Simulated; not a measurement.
Structure search for Zn₂CdO₃

The calculation used DFT PBE, scalar-relativistic, plane waves, PAW. All cells share a 420 eV cutoff and Γ-centred k meshes spaced at most about 0.3 Å⁻¹ (about 0.25 or finer for metals, 2π included). No spin polarisation.

The zero of energy is the elements' standard structures at the same level (O₂ as a molecule); no fitted shifts are applied.

These are static total energies at zero pressure. Only the structures computed here compete, so a lower one can exist. Kohn–Sham gaps at this level usually fall short of measured ones. The zero gap of I4/mmm may come from the functional, which often closes small gaps.

Invented guesses were relaxed alike, and ends that match in structure were merged. ΔE counts from the first row. Coordination counts O atoms around Cd and Zn (those within 1.25 times the shortest such distance or 1.15 times the sum of covalent radii; a plus sign parts nearer from farther groups). The ends were matched against large subsets of the Crystallography Open Database and the Materials Project, so a missing match doesn't prove that a structure is unreported.

| # | reached from | type and space group | atoms | Å³/atom | coordination | ΔE (meV/atom) | gap on mesh (eV) | in databases | checks |
| --- | --- | --- | --- | --- | --- | --- | --- | --- | --- |
| 1 | Zn and Cd ordered on zinc blende sites | P3m1 (No. 156) | 6 | 13.7 | Zn 4, Cd 4 | 0 | 0.11 | no match | no imaginary mode at Γ (other wave vectors untested) |
| 2 | Zn and Cd ordered on rock salt sites | P-3m1 (No. 164) | 6 | 11.2 | Zn 6, Cd 6 | 85 | 0.13 | no match | - |
| 3 | Zn and Cd ordered on rock salt sites | I4/mmm (No. 139) | 6 | 11.4 | Zn 1+5, Cd 6 | 121 | 0.00 | no match | - |

The lowest: Space group P3m1 (No. 156), trigonal, a = 3.358 Å, c = 8.417 Å. Zn on its first site has 4 O at 1.99–2.04 Å; around Zn on its second site lie 4 O at 1.96–2.04 Å; Cd has 4 O at 2.17–2.22 Å; around O on its first site lie 3 Zn at 2.04 Å and 1 Cd at 2.22 Å; O on its second site is surrounded by 4 Zn at 1.99–2.04 Å; 1 more site not described. Its energy over the elements is −1.238 eV/atom. Whether it is stable depends on the other phases of the system, which aren't compared here. An observed structure of this formula, if there is one, may be missing.

```
Zn Cd O
1.0
     3.35849    0.00000    0.00000
    -1.67924    2.90854    0.00000
     0.00000    0.00000    8.41730
Zn Cd O
2 1 3
Direct
  0.66667 0.33333 0.34546
  0.33333 0.66667 0.65630
  0.00000 0.00000 0.00658
  0.00000 0.00000 0.27055
  0.66667 0.33333 0.58147
  0.33333 0.66667 0.88965
```

The second: Space group P-3m1 (No. 164), trigonal, a = 3.154 Å, c = 7.817 Å. Zn is surrounded by 6 O at 2.18–2.19 Å; around Cd lie 6 O at 2.36 Å; O on a site of symmetry 3m is surrounded by 3 Zn at 2.18 Å and 3 Cd at 2.36 Å; O on a site of symmetry -3m has 6 Zn at 2.19 Å. Counting O atoms around Cd and Zn, the first has Zn 4, Cd 4 and the second has Zn 6, Cd 6. Cells relaxed within their symmetry can be saddle points.

```yaml
crystal:
  lattice:
    - [3.15400, 0.00000, 0.00000]
    - [-1.57700, 2.73145, 0.00000]
    - [0.00000, 0.00000, 7.81706]
  atoms:
    - { symbol: Zn, position: [0.33333, 0.66667, 0.34355] }
    - { symbol: Zn, position: [0.66667, 0.33333, 0.65645] }
    - { symbol: Cd, position: [0.00000, 0.00000, 0.00000] }
    - { symbol: O, position: [0.33333, 0.66667, 0.80881] }
    - { symbol: O, position: [0.66667, 0.33333, 0.19119] }
    - { symbol: O, position: [0.00000, 0.00000, 0.50000] }
```

Some types were kept out of the candidates beforehand, so the set may lack a known form.
